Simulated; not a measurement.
# LaP: the change of pressure and energy above relaxed cell with volume per atom

Plane-wave density functional theory, PAW datasets, Gaussian smearing 0.05 eV: one cell in which all forces lie under 0.002 eV/angstrom; stress (xx yy zz yz xz xy) and pressure positive in compression; site moments are of spin alone; formation energy from the elements run alike, uncorrected. The results are calculated, by an electronic-structure code.

Cell of the first row (space group F-43m, No. 216):
```
LaP
1.0
      0.0000     3.2716     3.2716
      3.2716     0.0000     3.2716
      3.2716     3.2716     0.0000
La P
1 1
Direct
  0.00000 0.00000 0.00000
  0.25000 0.25000 0.25000
```

Settings of every row: paw set soft_2; functional r2SCAN; spin treatment none; moment partition spheres; spin axis none; wave cutoff 500 eV; k mesh 6x6x6; SCF start atoms; lower state search light; symmetry use detected.

Atom first moment, atom hubbard u: 0 on all atoms.

Limits: the cell comes from a prototype or a list of computed structures and needn't be the stable phase.

| row | volume per atom (Å³) | pressure (GPa) | energy above relaxed cell (meV per atom) | formation energy (eV per atom) |
| --- | --- | --- | --- | --- |
| 1 | 35.016 | 2.125 | 9.38 | -1.3209 |
| 2 | 35.746 | 1.014 | 2.28 | -1.328 |
| 3 | 36.386 | 0.119 | 0.03 | -1.3302 |
| 4 | 36.475 | 0.000 | 0 | -1.3302 |
| 5 | 36.532 | -0.074 | 0.01 | -1.3302 |
| 6 | 37.205 | -0.925 | 2.14 | -1.3281 |
| 7 | 37.934 | ? | ? | ? |
| 8 | 39.029 | -2.895 | 24.31 | -1.3059 |

Question: what pressure and energy above relaxed cell should row 7 give?

Worked fit of pressure. Take u = (V_r/V)^(2/3) − 1 with V_r = 36.475 Å³ an atom, which is twice the finite (Eulerian) strain; such expansions in the strain, on which the Birch-Murnaghan equation of state is built, carry the rest volume and the bulk modulus. The shown rows have u = 0.02759, 0.01355, 0.00163, 0, -0.00104, -0.01312, -0.04412. Least squares give pressure = 0.0006 + 72.627 × u + 158.59 × u² GPa; a straight line predicts inner rows, each left out in turn, worse (root mean square 0.07 against 0.00062 GPa). The rows lie off it by 0.000, 0.000, 0.000, -0.001, 0.001, 0.000, 0.000. The pressure vanishes at u = -0.0000, or V = 36.48 Å³ an atom, and there the bulk modulus at fixed shape and fractions is B = −V dP/dV = (2/3)(1 + u) dP/du = 48.4 GPa. The withheld row has u = -0.02581, so the fit gives 0.0006 + 72.627 × (-0.02581) + 158.59 × (-0.02581)² = -1.768 GPa.

The calculation gave -1.768 GPa. The fit meets it to the printed digit.

Worked fit of energy above relaxed cell. Take u = (V_r/V)^(2/3) − 1 with V_r = 36.475 Å³ an atom, which is twice the finite (Eulerian) strain; such expansions in the strain, on which the Birch-Murnaghan equation of state is built, carry the rest volume and the bulk modulus. The shown rows have u = 0.02759, 0.01355, 0.00163, 0, -0.00104, -0.01312, -0.04412. Least squares give energy above relaxed cell = 0.001 + 0.27 × u + 12383.2 × u² − 2516 × u³ meV per atom; a parabola predicts inner rows, each left out in turn, worse (root mean square 0.025 against 0.013 meV per atom). The rows lie off it by 0.00, 0.01, 0.00, 0.00, 0.00, 0.01, 0.00. Its lowest point lies at u = -0.0000, or V = 36.48 Å³ an atom, and the curvature there gives the bulk modulus at fixed shape and fractions, B = (4/9)(1 + u)² E″(u)/V = 48.3 GPa. The withheld row has u = -0.02581, so the fit gives 0.001 + 0.27 × (-0.02581) + 12383.2 × (-0.02581)² − 2516 × (-0.02581)³ = 8.29 meV per atom.

The calculation gave 8.3 meV per atom. The fit lies 0.01 meV per atom (0.041 % of the column's range) below it, one unit of the last digit.

The other values of row 7: formation energy -1.3219 eV per atom.

Time and hardware: 8 timed runs behind this (r2SCAN single point; inputs of 2 atoms) needed 2.6 to 3.4 s of wall time each (median 2.7 s), on 2 threads of Arm Neoverse V2. Launch command: `dft run input.yaml --threads 2 --pin off --max-ram 2662MiB --backend cpu --events-out ev --progress --plain --runs-dir out`. The hosts were shared, and the program was a development build.
